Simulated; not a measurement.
Theory: DFT PBE, scalar-relativistic, plane waves, PAW, and for the lanthanide a 4f-in-core norm-conserving potential. Settings: cutoff 690 eV, Γ-centred meshes spaced at most about 0.3 Å⁻¹, and about 0.25 Å⁻¹ or finer for metals (2π included), Gaussian smearing. No spin polarisation.

Each guess is relaxed in cell and atoms at zero pressure, on a coarse mesh first where it starts far from rest and then on a converged one. The steps can't lower the symmetry of the start, but it can rise. Energies are static (0 K, no zero-point motion).

Two unrelaxed guesses for TbS:

A.

```yaml
crystal:
  lattice:
    - [0.00000, 3.13197, 3.13197]
    - [3.13197, 0.00000, 3.13197]
    - [3.13197, 3.13197, 0.00000]
  atoms:
    - { symbol: Tb, position: [0.00000, 0.00000, 0.00000] }
    - { symbol: S, position: [0.50000, 0.50000, 0.50000] }
```

B.

```yaml
crystal:
  lattice:
    - [1.84486, -2.59333, 0.00000]
    - [1.84486, 2.59333, 0.00000]
    - [0.00000, 0.00000, 5.24511]
  atoms:
    - { symbol: Tb, position: [0.00000, 0.00000, 0.00000] }
    - { symbol: S, position: [0.50000, 0.50000, 0.50000] }
```

Question: Do they relax into the same structure? If not, which is lower?

Answer: No. A ends lower, by 0.35 eV/atom. A: Fm-3m at 30.7 Å³/atom → Fm-3m (rock salt type) at 21.3 Å³/atom; B: Cmmm at 25.1 Å³/atom → Pm-3m (caesium chloride type) at 19.9 Å³/atom. Counting S atoms around Tb (those within 1.25 times the shortest such distance or 1.15 times the sum of covalent radii, 1.27 where that leaves under three), the end of A has Tb 6 and the end of B has Tb 8. End of A. Conventional cell: a = 5.546 Å. Tb is surrounded by 6 S at 2.77 Å; S is surrounded by 6 Tb at 2.77 Å. End of B. Conventional cell: a = 3.413 Å. Tb has 8 S at 2.96 Å and 6 Tb at 3.41 Å; around S lie 8 Tb at 2.96 Å and 6 S at 3.41 Å.

Cells without such a test can be saddle points. Shaken at random and relaxed again, the end of A came back. In Fm-3m, Pm-3m an odd number of valence electrons (the lanthanide is held trivalent, its 4f shell in the core) allows no gap without spin; another valence of the lanthanide, a larger cell or a magnetic state could open one.

The lanthanide is trivalent by construction, without f bands, f moments or other valences.
